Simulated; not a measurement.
Here is an unrelaxed guess for Sc2AlN3.

```xyz
6
Lattice="-1.7000 2.4042 5.1001 1.7000 -2.4042 5.1001 1.7000 2.4042 -5.1001" Properties=species:S:1:pos:R:3 pbc="T T T"
Sc    0.0000    0.0000    1.7000
Sc    0.0000    0.0000    8.5001
Al    0.0000    0.0000    5.1001
N     1.7000    0.0000    0.0000
N     0.0000    2.4042    1.7000
N     1.7000    0.0000    3.4001
```

These are results of DFT PBE, scalar-relativistic, plane waves, PAW, not measurements. Settings: cutoff 420 eV, Γ-centred mesh 6×6×6 on the computed 6-atom cell, Gaussian smearing of 0.10 eV; no spin polarisation.

Energies over the elements count from the elements' standard structures at the same level (N₂ as a molecule), with no fitted energy shifts.

Question: What does a single point on this coarse mesh give?

Answer: The pressure is -31.7 GPa (the mean over three directions, positive in compression), the largest force is 0.50 eV/Å, and the energy is −1.12 eV/atom against the elements. The shortest distance is 2.40 Å.

Question: How much does it gain on relaxing, and where does it end?

Answer: Relaxing gains about 0.44 eV/atom in 13 ionic steps and ends at −1.560 eV/atom on the finer mesh. The symmetry stays Immm (No. 71). The volume per atom shrinks by 24.0 %, from 13.9 to 10.6 Å³. The shortest distance goes from 2.40 Å (Al–N and Sc–N) to 2.11 Å (Al–N). Conventional cell: a = 3.082 Å, b = 4.459 Å, c = 9.227 Å. Around Sc lie 6 N at 2.17–2.25 Å, 7 Sc at 3.07–3.12 Å and 5 Al at 3.08–3.11 Å; Al is surrounded by 6 N at 2.11–2.23 Å, 10 Sc at 3.08–3.11 Å and 2 Al at 3.08 Å; around N on a site of symmetry mmm lie 4 Sc at 2.17 Å and 2 Al at 2.23 Å; 1 more site not described.

The last run used a 14×14×14 mesh for its 6-atom cell and Gaussian smearing of 0.02 eV. The relaxation can't lower the symmetry of the start. A later test with randomly moved atoms came back to the same energy, though modes that don't fit the test's cell weren't probed. Another cell of Sc2AlN3 relaxed alike, in P-3m1, lies 36 meV/atom lower, so this cell isn't the stable form at this level.

Wall times with 6 atoms in the input, where recorded: PBE single point, 2.5 s; PBE cell relaxation (3 runs), 15 to 63 s each. They ran on one thread of AMD EPYC 9R45 (Zen 5). Launch command: `dft run input.yaml --threads 1 --pin off --max-ram 2560MiB --backend cpu --events-out ev --progress --plain --runs-dir out`. The times give a sense of scale, and aren't a controlled comparison. The hosts were shared, so the times are rough. The program was a development build.
